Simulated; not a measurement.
## Choice of functional: As

```
CELL_PARAMETERS angstrom
2.72930 0.00000 0.00000
0.00000 2.72930 0.00000
0.00000 0.00000 2.72930
ATOMIC_POSITIONS crystal
As 0.00000 0.00000 0.00000
```

The cell was built from the sc type and relaxed in the same program, and has space group Pm-3m; it needn't be a known or the stable phase.

One fixed cell is solved with several functionals by LAPW (all electrons), scalar-relativistically. A positive pressure means that the functional wants a larger cell.

The runs use a Γ-centred 13×13×13 k mesh, Fermi–Dirac smearing of 0.03 eV, basis error target 0.5 meV/atom, no spin polarisation.

One of the runs gave P (GPa) = -5.11, lowest level at Γ above −25 eV, from the valence-band top or, without a gap, the Fermi level (eV) = -14.83. Which setting was it?
A. PBEsol
B. LDA
C. PBE
D. r²SCAN

B. The full set:
| setting | P (GPa) | lowest level at Γ above −25 eV, from the valence-band top or, without a gap, the Fermi level (eV) |
| --- | --- | --- |
| PBE | 0.03 | -14.83 |
| LDA | -5.11 | -14.83 |
| PBEsol | -3.57 | -14.83 |
| r²SCAN | -2.08 | -15.52 |

Cost: 4 timed runs behind this took 4.9 to 11 s of wall time each, on one thread of Arm Neoverse V1 (where recorded). Launch command: `dft run input.yaml --threads 1 --pin off --max-ram 2048MiB --backend cpu --events-out ev --progress --plain --runs-dir out`. Some hosts were shared, so the times are rough. The program was a development build.
